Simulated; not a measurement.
**AlH4NF4: Core-electron binding energies**

Cell: a refined structure from the COD whose atoms were relaxed with PBE, the cell held; a hole's nearest image is 5.1 Å away.

Space group P4_2/mbc (No. 135); a = 5.0564, c = 12.7113 Å.

```csv
site,Wyckoff,site symmetry,x,y,z
Al1,4c,2/m..,0.0000,0.5000,0.0000
H5,16i,1,0.0013,0.8317,0.2034
N21,4b,-4..,0.0000,0.0000,0.2500
F25,8f,2..,0.0000,0.5000,0.1408
F33,8h,m..,0.3046,0.3042,0.0000
```

One atom of each set is listed.

Computed with an electronic-structure code: DFT, PBE, plane waves and PAW, scalar-relativistic, 420 eV cutoff, Γ-centred 4×4×2 k-points, fixed occupations.

Each value is a total-energy difference between the cell with one core hole and the ground state (ΔSCF), counted from the top of the valence band. The cell with the hole is spin-polarised, as the shell with the hole is left with one unpaired spin. The periodic images are corrected with the calculated ε∞ = 2.14, 2.14, 2.09.

Simulated F 1s line (Gaussians of 0.7 eV width, one component a site), energies from the lowest component:

(shift (eV), height): (-1.5, 0), (-1.3, 0), (-1.1, 0), (-0.9, 1), (-0.7, 6), (-0.5, 25), (-0.3, 61), (-0.1, 97), (0.1, 97), (0.3, 63), (0.5, 33), (0.7, 36), (0.9, 70), (1.1, 100), (1.3, 92), (1.5, 54), (1.7, 20), (1.9, 5), (2.1, 1), (2.3, 0), (2.5, 0), (2.7, 0)

Task: Which site gives which component? Order them by binding energy, lowest first.
A. atom 25: 1 Al at 1.79 Å; also 4 H at 1.86–2.59 Å
B. atom 33: 2 Al at 1.83 Å, angle 155°

Result: A (0.00 eV), B (1.17 eV).

The program doubts some values: the hole's higher moments are large; the potential far from the hole hasn't levelled off. Shifts between sites are good to a few tenths of an eV; absolute PBE values can be off by an eV or more. Multiplets, satellites and widths aren't calculated.

Hardware: 1 thread of Intel Xeon Platinum 8259CL CPU @ 2.50GHz (Skylake/Cascade Lake) (x86_64; 16 cores open to the job, memory cap 3.0 GiB, no GPU), a shared host with a load of 0.7 a core. Wall time 13 min, CPU time 13 min, peak memory 1.5 GiB.
